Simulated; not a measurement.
**RbLuSe2 (NaFeO2 type): equation of state**

The task here is to estimate one member of a computed series from the others.

Computed with an electronic-structure code (DFT PBE, scalar-relativistic, plane waves, PAW, unless a step's input says otherwise).

3 further runs of the same task are left out: 3 that didn't finish.

## The system as given

Symmetry: R-3m, No. 166, trigonal system. The conventional cell has a = 4.169 Å, b = 4.169 Å, c = 23.929 Å, α = 90.00°, β = 90.00°, γ = 120.00°. Around Rb (site symmetry -3m) lie 6 Se at 3.44 Å. Lu (site symmetry -3m) is surrounded by 6 Se at 2.86 Å. Se (site symmetry 3m) has 3 Lu at 2.86 Å and 3 Rb at 3.44 Å as nearest neighbours.

Coordinates:

```cif
data_structure
_symmetry_space_group_name_H-M 'R-3m:H'
_symmetry_Int_Tables_number 166
_cell_length_a 4.1688
_cell_length_b 4.1688
_cell_length_c 23.9293
_cell_angle_alpha 90.000
_cell_angle_beta 90.000
_cell_angle_gamma 120.000
_cell_volume 360.16
loop_
_atom_site_label
_atom_site_type_symbol
_atom_site_symmetry_multiplicity
_atom_site_Wyckoff_symbol
_atom_site_fract_x
_atom_site_fract_y
_atom_site_fract_z
_atom_site_occupancy
Rb1 Rb 3 b 0.66667 0.33333 0.83333 1
Lu1 Lu 3 a 0.00000 0.00000 0.00000 1
Se1 Se 6 c 0.33333 0.66667 0.93582 1
```

This cell comes from an earlier session at PBE: 30.013 Å³/atom at 0.01 GPa, on a 10×10×10 mesh.

Volume factors to run: 0.980, 1.020, 0.960, 1.040, 1.070, 1.100, 0.945.

The first run:

Contents of input.yaml:

```yaml
crystal:
  lattice:
    - [2.0704338339, 1.1953655314, 7.9229123553]
    - [-2.0704338339, 1.1953655314, 7.9229123553]
    - [0.0, -2.3907310627, 7.9229123553]
  atoms:
    - { symbol: Rb, position: [0.5, 0.5, 0.5] }
    - { symbol: Lu, position: [0.0, 0.0, 0.0] }
    - { symbol: Se, position: [0.269151541, 0.269151541, 0.269151541] }
    - { symbol: Se, position: [0.730848459, 0.730848459, 0.730848459] }
basis:
  ecutwfc: 420
  ecutrho_ratio: 4
kpoints:
  mp_grid: { grid: [10, 10, 10] }
hamiltonian:
  xc: pbe
scf:
  occupations: { method: gaussian, width: 0.05 }
output:
  forces: true
  stress: true
  eigenvalues: true
relax:
  f_tol: 0.01
  max_steps: 40
  cell: { stress_tol: 0.1, fix: [volume] }
```

Command:

```bash
> dft run input.yaml --threads 2 --pin off --max-ram 2662MiB --backend cpu --events-out ev --progress --plain --runs-dir out
```

Steps of the session up to this table: At 0.980 of the relaxed volume; Volume × 1.020; Volume × 0.960; Scaling the volume by 1.040; Volume × 1.070; Scaling the volume by 1.100; Scaling the volume by 0.945.

One of the session's tables, all rows but one given; the rest of the session is left out.

It belongs to the step «Energy and pressure against volume». 

| volume (Å³/atom) | energy (meV/atom) | pressure (GPa) | gap (eV) |
| --- | --- | --- | --- |
| 28.362 | 11.73 | 2.38 | 1.84 |
| 28.813 | 6.07 | 1.66 | 1.88 |
| 29.413 | 1.49 | 0.80 | 1.94 |
| 30.013 | 0.00 | 0.01 | 1.99 |
| 30.613 | ? | ? | ? |
| 31.214 | 5.01 | -1.31 | 2.08 |
| 32.114 | 14.69 | -2.12 | 2.14 |
| 33.015 | 28.58 | -2.81 | 2.19 |

Estimate the missing values for volume (Å³/atom) = 30.613.

Worked estimate for «energy (meV/atom)». A straight line through the neighbours (30.013, 0.00) and (31.214, 5.01) gives 0.00 + (5.01 − 0.00) × (30.613 − 30.013) / (31.214 − 30.013) = 2.50; a parabola fitted to 4 rows on both sides gives 1.32.

As computed: energy (meV/atom): 1.27; pressure (GPa): -0.69; gap (eV): 2.04. In «energy (meV/atom)» the line misses by +1.23 and the parabola by +0.05.

Wall time of the runs with 4 atoms in the input, where recorded: PBE fixed-volume relaxation (7 runs), 31 to 52 s each; PBE single point, 44 s. They ran on 2 threads of Intel Xeon 6975P-C (Granite Rapids). This isn't a like-for-like benchmark. The hosts were shared, and the program was a development build.
